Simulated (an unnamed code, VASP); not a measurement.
**GaN (GaN(110)): VASP beside the unnamed code**

Wanted: the spread between two codes on one cell, functional and k mesh. The structure shown is the end of the VASP relaxation below.

Main program and level: unnamed code; plane waves, with VASP 6.6.1 beside it; single point at PBE and band structure at PBE.

### Step 1. Starting point

The cell holds 18 atoms: 9 Ga and 9 N. Cell: a = 3.244 Å, b = 4.588 Å, c = 28.977 Å, α = 90.0°, β = 90.0°, γ = 90.0°. It derives from GaN. As first built, before any earlier steps moved the atoms (in the runner's words): 9 layers, cut at this functional's lattice. Vacuum lies along c.

As a file:

```xyz
18
Lattice="3.2442 0.0000 0.0000 0.0000 4.5880 0.0000 0.0000 0.0000 28.9768" Properties=species:S:1:pos:R:3
Ga    0.0000    0.1962    8.2030
Ga    1.6221    2.2746    9.5662
Ga    0.0000    4.5653   11.2546
Ga    1.6221    2.2642   12.8594
Ga    0.0000    4.5643   14.4884
Ga    1.6221    2.2642   16.1174
Ga    0.0000    4.5653   17.7222
Ga    1.6221    2.2746   19.4106
Ga    0.0000    0.1962   20.7738
N     0.0000    3.4032    9.6058
N     1.6221    1.1325    7.9466
N     0.0000    3.4129   12.8662
N     1.6221    1.1270   11.2343
N     0.0000    3.4129   16.1106
N     1.6221    1.1226   14.4884
N     0.0000    3.4032   19.3709
N     1.6221    1.1270   17.7424
N     1.6221    1.1325   21.0301
```

### Step 2. VASP: relaxation, PBE

This run makes the geometry at which the two programs are then compared.

Lines of VASP's logs that name or quote its potential files are left out.

The input, INCAR:

```
SYSTEM = GaN
PREC = Normal
ENCUT = 440
EDIFF = 1E-05
NELM = 120
ISMEAR = 0
SIGMA = 0.03
LREAL = Auto
ALGO = Fast
GGA = PE
NBANDS = 54
LORBIT = 11
LWAVE = .FALSE.
LCHARG = .FALSE.
KPAR = 4
IBRION = 2
NSW = 60
ISIF = 2
EDIFFG = -0.03
POTIM = 0.4
MAXMIX = 40
IDIPOL = 3
LDIPOL = .TRUE.
DIPOL = 0.5 0.5 0.5
```

The input, POSCAR:

```
GaN
1.0
    3.2441885076      0.0000000000      0.0000000000
    0.0000000000      4.5879753864      0.0000000000
    0.0000000000      0.0000000000     28.9767540306
Ga N
9 9
Direct
    0.0000000000      0.0000000000      0.2760833700
    0.5000000000      0.5000000000      0.3320625300
    0.0000000000      0.0000000000      0.3880416900
    0.5000000000      0.5000000000      0.4440208400
    0.0000000000      0.0000000000      0.5000000000
    0.5000000000      0.5000000000      0.5559791600
    0.0000000000      0.0000000000      0.6119583100
    0.5000000000      0.5000000000      0.6679374700
    0.0000000000      0.0000000000      0.7239166300
    0.0000000000      0.7500000000      0.3320625300
    0.5000000000      0.2500000000      0.2760833700
    0.0000000000      0.7500000000      0.4440208400
    0.5000000000      0.2500000000      0.3880416900
    0.0000000000      0.7500000000      0.5559791600
    0.5000000000      0.2500000000      0.5000000000
    0.0000000000      0.7500000000      0.6679374700
    0.5000000000      0.2500000000      0.6119583100
    0.5000000000      0.2500000000      0.7239166300
```

The input, KPOINTS:

```
Automatic mesh
0
Gamma
7 5 1
0 0 0
```

PAW data sets: Ga and N (PBE family, release 64).

Command:

```bash
$ mpirun -np 4 vasp_std
```

Numbers of over 12 decimals in the logs are rounded to 6 here.

Log:

```text
[banner, memory and clock lines left out]
running    4 mpi-ranks, on    1 nodes
 distrk:  each k-point on    1 cores,    4 groups
 distr:  one band on    1 cores,    1 groups

 POSCAR found type information on POSCAR GaN
 POSCAR found :  2 types and      18 ions
 LDA part: xc-table for (Slater+PW92), standard interpolation
 POSCAR, INCAR and KPOINTS ok, starting setup
 FFT: planning ... GRIDC
 FFT: planning ... GRID_SOFT
 FFT: planning ... GRID
 WAVECAR not read
 entering main loop
       N       E                     dE             d eps       ncg     rms          rms(c)
DAV:   1     0.455348403282E+03    0.45535E+03   -0.26679E+04  1296   0.957E+02
DAV:   2    -0.473213420703E+02   -0.50267E+03   -0.47924E+03  1690   0.227E+02
DAV:   3    -0.122037781144E+03   -0.74716E+02   -0.73524E+02  1576   0.898E+01
DAV:   4    -0.125027850194E+03   -0.29901E+01   -0.29691E+01  1736   0.204E+01
DAV:   5    -0.125116579301E+03   -0.88729E-01   -0.88542E-01  1680   0.323E+00    0.267E+01
RMM:   6    -0.105275515617E+03    0.19841E+02   -0.62835E+01  1296   0.232E+01    0.101E+01
RMM:   7    -0.105523034459E+03   -0.24752E+00   -0.81441E+00  1298   0.967E+00    0.625E+00
RMM:   8    -0.105301128121E+03    0.22191E+00   -0.11345E+00  1303   0.317E+00    0.190E+00
RMM:   9    -0.105266119697E+03    0.35008E-01   -0.23717E-01  1318   0.156E+00    0.550E-01
RMM:  10    -0.105268275654E+03   -0.21560E-02   -0.11478E-01  1420   0.816E-01    0.311E-01
RMM:  11    -0.105271098848E+03   -0.28232E-02   -0.91941E-03  1311   0.366E-01    0.209E-01
RMM:  12    -0.105270353660E+03    0.74519E-03   -0.50867E-03  1312   0.228E-01    0.787E-02
RMM:  13    -0.105270628762E+03   -0.27510E-03   -0.29277E-03  1350   0.142E-01    0.373E-02
RMM:  14    -0.105271348793E+03   -0.72003E-03   -0.11146E-03  1326   0.864E-02    0.204E-02
RMM:  15    -0.105271765305E+03   -0.41651E-03   -0.35239E-04  1312   0.463E-02    0.149E-02
RMM:  16    -0.105271993639E+03   -0.22833E-03   -0.13469E-04  1171   0.296E-02    0.773E-03
RMM:  17    -0.105272111111E+03   -0.11747E-03   -0.49490E-05  1021   0.158E-02    0.349E-03
RMM:  18    -0.105272184992E+03   -0.73881E-04   -0.15360E-05   908   0.888E-03    0.287E-03
RMM:  19    -0.105272265891E+03   -0.80899E-04   -0.71911E-06   817   0.585E-03    0.156E-03
RMM:  20    -0.105272325274E+03   -0.59383E-04   -0.43375E-06   711   0.417E-03    0.795E-04
RMM:  21    -0.105272350234E+03   -0.24960E-04   -0.20118E-06   570   0.321E-03    0.471E-04
RMM:  22    -0.105272363012E+03   -0.12778E-04   -0.14879E-06   536   0.285E-03    0.165E-04
RMM:  23    -0.105272365682E+03   -0.26700E-05   -0.66097E-07   492   0.247E-03
   1 F= -.10527237E+03 E0= -.10527237E+03  d E =-.105272E+03
[... from here on, the cycles between the ionic steps are left out ...]
   2 F= -.10588537E+03 E0= -.10588537E+03  d E =-.613008E+00
   6 F= -.10614639E+03 E0= -.10614639E+03  d E =-.216399E-01
   7 F= -.10614660E+03 E0= -.10614660E+03  d E =-.218465E-01
   8 F= -.10615300E+03 E0= -.10615300E+03  d E =-.640085E-02
   9 F= -.10615306E+03 E0= -.10615306E+03  d E =-.645715E-02
  10 F= -.10615671E+03 E0= -.10615671E+03  d E =-.365623E-02
  11 F= -.10615705E+03 E0= -.10615705E+03  d E =-.399322E-02
  12 F= -.10615890E+03 E0= -.10615890E+03  d E =-.185010E-02
  13 F= -.10616059E+03 E0= -.10616059E+03  d E =-.354093E-02
  14 F= -.10616152E+03 E0= -.10616152E+03  d E =-.931776E-03
  15 F= -.10616267E+03 E0= -.10616267E+03  d E =-.208146E-02
  16 F= -.10616268E+03 E0= -.10616268E+03  d E =-.208835E-02
 curvature:  -3.06 expect dE=-0.181E-02 dE for cont linesearch -0.178E-05
 trial: gam= 0.05878 g(F)=  0.593E-03 g(S)=  0.000E+00 ort = 0.820E-04 (trialstep = 0.612E+00)
 search vector abs. value=  0.642E-03
 bond charge predicted
       N       E                     dE             d eps       ncg     rms          rms(c)
DAV:   1    -0.106162933035E+03   -0.25794E-03   -0.15482E-02  1452   0.533E-01    0.300E-02
RMM:   2    -0.106162918312E+03    0.14722E-04   -0.27631E-04  1296   0.654E-02    0.148E-02
RMM:   3    -0.106162950238E+03   -0.31926E-04   -0.39449E-05  1085   0.244E-02    0.184E-02
RMM:   4    -0.106162941399E+03    0.88397E-05   -0.10254E-05   883   0.106E-02
  17 F= -.10616294E+03 E0= -.10616294E+03  d E =-.260809E-03
 trial-energy change:   -0.000261  1 .order   -0.000260   -0.000366   -0.000155
 step:   1.0624(harm=  1.0624)  dis= 0.00164  next Energy=  -106.162998 (dE=-0.317E-03)
 reached required accuracy - stopping structural energy minimisation
```

Parts of OUTCAR (step 2):

```text
ion  position               nearest neighbor table
   1  0.000  0.000  0.276-  11 1.99  11 1.99  10 1.99   2 3.24   2 3.24   2 3.24   2 3.24   3 3.24

  LATTYP: Found a simple orthorhombic cell.
 ALAT       =     3.2441885076
 B/A-ratio  =     1.4142135624
 C/A-ratio  =     8.9318959002

 Subroutine GETGRP returns: Found  4 space group operations
 (whereof  4 operations were pure point group operations)

The static configuration has the point symmetry C_2v.

 Found     12 irreducible k-points:

   k-points           NKPTS =     12   k-points in BZ     NKDIM =     12   number of bands    NBANDS=     54

   dimension x,y,z NGX =    18 NGY =   24 NGZ =  150
   dimension x,y,z NGXF=    36 NGYF=   48 NGZF=  300

   ENCUT  =  440.0 eV  32.34 Ry    5.69 a.u.   5.55  7.85 49.56*2*pi/ulx,y,z

   NELECT =      72.0000    total number of electrons

 k-points in reciprocal lattice and weights: Automatic mesh
   0.00000000  0.00000000  0.00000000       0.029
   0.14285714  0.00000000  0.00000000       0.057
   0.28571429  0.00000000  0.00000000       0.057
   0.42857143  0.00000000  0.00000000       0.057
   0.00000000  0.20000000  0.00000000       0.057
   0.14285714  0.20000000  0.00000000       0.114
   0.28571429  0.20000000  0.00000000       0.114
   0.42857143  0.20000000  0.00000000       0.114
   0.00000000  0.40000000  0.00000000       0.057
   0.14285714  0.40000000  0.00000000       0.114
   0.28571429  0.40000000  0.00000000       0.114
   0.42857143  0.40000000  0.00000000       0.114

 dipolmoment           0.000000      0.000000     -0.000000 electrons x Angstroem

 average (electrostatic) potential at core
       1 -17.7810       2 -17.5448       3 -17.6873       4 -17.6140       5 -17.6414
       6 -17.6140       7 -17.6873       8 -17.5448       9 -17.7810      10 -69.0967
      11 -68.4866      12 -69.0115      13 -68.9329      14 -69.0115      15 -68.9801
      16 -69.0967      17 -68.9329      18 -68.4866

 E-fermi :  -1.4000

 k-point     1 :       0.0000    0.0000    0.0000
  band No.  band energies     occupation
    ...
     32      -1.9893      2.00000
     33      -1.8305      2.00000
     34      -1.7604      2.00000
     35      -1.6726      2.00000
     36      -1.5721      2.00000
     37      -0.2336      0.00000
     38       0.3974      0.00000
     39       1.3930      0.00000
     40       1.8836      0.00000
     41       2.2392      0.00000
    ...

 k-point     2 :       0.1429    0.0000    0.0000
  band No.  band energies     occupation
    ...
     32      -2.5876      2.00000
     33      -2.3198      2.00000
     34      -2.2552      2.00000
     35      -1.7509      2.00000
     36      -1.6507      2.00000
     37       0.6982      0.00000
     38       1.0125      0.00000
     39       1.8039      0.00000
     40       2.4582      0.00000
     41       2.5310      0.00000
    ...

 k-point     3 :       0.2857    0.0000    0.0000
  band No.  band energies     occupation
    ...
     32      -3.0996      2.00000
     33      -2.9793      2.00000
     34      -2.5325      2.00000
     35      -1.9072      2.00000
     36      -1.7887      2.00000
     37       1.6780      0.00000
     38       1.7519      0.00000
     39       2.4133      0.00000
     40       2.5251      0.00000
     41       2.6106      0.00000
    ...

  Total        0.2358719     -1.0690873     -1.6386876      0.0000000      0.0000000      0.0000000
  in kB        0.8762136     -3.9714295     -6.0873722      0.0000000      0.0000000      0.0000000
  external PRESSURE =      -3.0608627 kB  Pullay stress =       0.0000000 kB

  energy-cutoff  :      440.00
  volume of cell :      431.30
      direct lattice vectors                 reciprocal lattice vectors
     3.244188508  0.000000000  0.000000000     0.308243494  0.000000000  0.000000000
     0.000000000  4.587975386  0.000000000     0.000000000  0.217961065  0.000000000
     0.000000000  0.000000000 28.976754031     0.000000000  0.000000000  0.034510422

 POSITION                                       TOTAL-FORCE (eV/Angst)
 -----------------------------------------------------------------------------------
      0.00000      0.19622      8.20298         0.000000      0.011162      0.017807
      1.62209      2.27462      9.56618        -0.000000     -0.017076      0.019806
      0.00000      4.56532     11.25455         0.000000     -0.006051     -0.008899
      1.62209      2.26423     12.85937         0.000000      0.009702     -0.002054
      0.00000      4.56433     14.48838         0.000000     -0.007110      0.000000
      1.62209      2.26423     16.11739         0.000000      0.009702      0.002054
      0.00000      4.56532     17.72220         0.000000     -0.006051      0.008899
      1.62209      2.27462     19.41057        -0.000000     -0.017076     -0.019806
      0.00000      0.19622     20.77377         0.000000      0.011162     -0.017807
      0.00000      3.40316      9.60584         0.000000     -0.005348      0.025586
      1.62209      1.13246      7.94664        -0.000000      0.004775     -0.013814
      3.24419      3.41287     12.86616         0.000000      0.008015     -0.005791
      1.62209      1.12704     11.23433         0.000000      0.000631     -0.006457
      0.00000      3.41287     16.11060         0.000000      0.008015      0.005791
      1.62209      1.12259     14.48838         0.000000     -0.004509      0.000000
      0.00000      3.40316     19.37092         0.000000     -0.005348     -0.025586
      1.62209      1.12704     17.74242         0.000000      0.000631      0.006457
      1.62209      1.13246     21.03012        -0.000000      0.004775      0.013814
 -----------------------------------------------------------------------------------
    total drift:                                0.000000     -0.093236     -0.000040

  FREE ENERGIE OF THE ION-ELECTRON SYSTEM (eV)
  ---------------------------------------------------
  free  energy   TOTEN  =      -106.1629413987 eV

  energy  without entropy=     -106.1629413987  energy(sigma->0) =     -106.16294140

 reached required accuracy - stopping structural energy minimisation

 vacuum level on the upper side and lower side of the slab         3.959         3.959

 total charge
# of ion       s       p       d       tot
------------------------------------------
    1        1.073   1.265   0.321   2.659
    2        1.000   1.336   0.352   2.687
    3        1.000   1.327   0.342   2.670
    4        1.002   1.340   0.350   2.691
    5        1.001   1.337   0.349   2.687
    6        1.002   1.340   0.350   2.691
    7        1.000   1.327   0.342   2.670
    8        1.000   1.336   0.352   2.687
    9        1.073   1.265   0.321   2.659
   10        1.243   2.445   0.000   3.687
   11        1.261   2.383   0.000   3.644
   12        1.237   2.453   0.000   3.690
   13        1.239   2.443   0.000   3.682
   14        1.237   2.453   0.000   3.690
   15        1.237   2.452   0.000   3.689
   16        1.243   2.445   0.000   3.687
   17        1.239   2.443   0.000   3.682
   18        1.261   2.383   0.000   3.644
--------------------------------------------------
tot         20.347  33.773   3.080  57.200

[... 3 further parts left out ...]
```

CONTCAR:

```
GaN
   1.00000000000000
     3.2441885076000001    0.0000000000000000    0.0000000000000000
     0.0000000000000000    4.5879753864000001    0.0000000000000000
     0.0000000000000000    0.0000000000000000   28.9767540305999987
  Ga              N
     9     9
Direct
     0.0000000000000000    0.0427690274818890    0.2830884569343747
     0.5000000000000000    0.4957793651093972    0.3301329116527058
     0.0000000000000000    0.9950617386119960    0.3883993528189393
     0.5000000000000000    0.4935148545974559    0.4437822255687641
     0.0000000000000000    0.9948470418053200    0.5000000000000000
     0.5000000000000000    0.4935148545974559    0.5562177744312360
     0.0000000000000000    0.9950617386119960    0.6116006471810608
     0.5000000000000000    0.4957793651093972    0.6698670883472941
     0.0000000000000000    0.0427690274818890    0.7169115430656252
     0.0000000000000000    0.7417565251595030    0.3315014947058610
     0.5000000000000000    0.2468318060667964    0.2742417898526885
     1.0000000000000000    0.7438727629090403    0.4440164390440060
     0.5000000000000000    0.2456500114261055    0.3877015559694361
     0.0000000000000000    0.7438727629090403    0.5559835609559942
     0.5000000000000000    0.2446807754703134    0.5000000000000000
     0.0000000000000000    0.7417565251595030    0.6684985052941390
     0.5000000000000000    0.2456500114261055    0.6122984440305638
     0.5000000000000000    0.2468318060667964    0.7257582101473111
```

The data set Ga keeps the semicore shell frozen, which is cheaper and a little less accurate. The run keeps the 4 symmetry operations of its start, so it cannot find a distortion of lower symmetry.

[end of part 1 of 3]

[Lines on the potential files, build, host, timing and source positions are cut from VASP's logs without a mark.]

[Logs are printed without paths, hosts, clocks, repeated set-up lines and the standing remarks that a program may print on its own settings, such as how far it seeks lower states.]

[Hosts, paths, dates, database ids (printed as entryN), source tags and the programs' standing remarks are cut or masked in the printed files.]
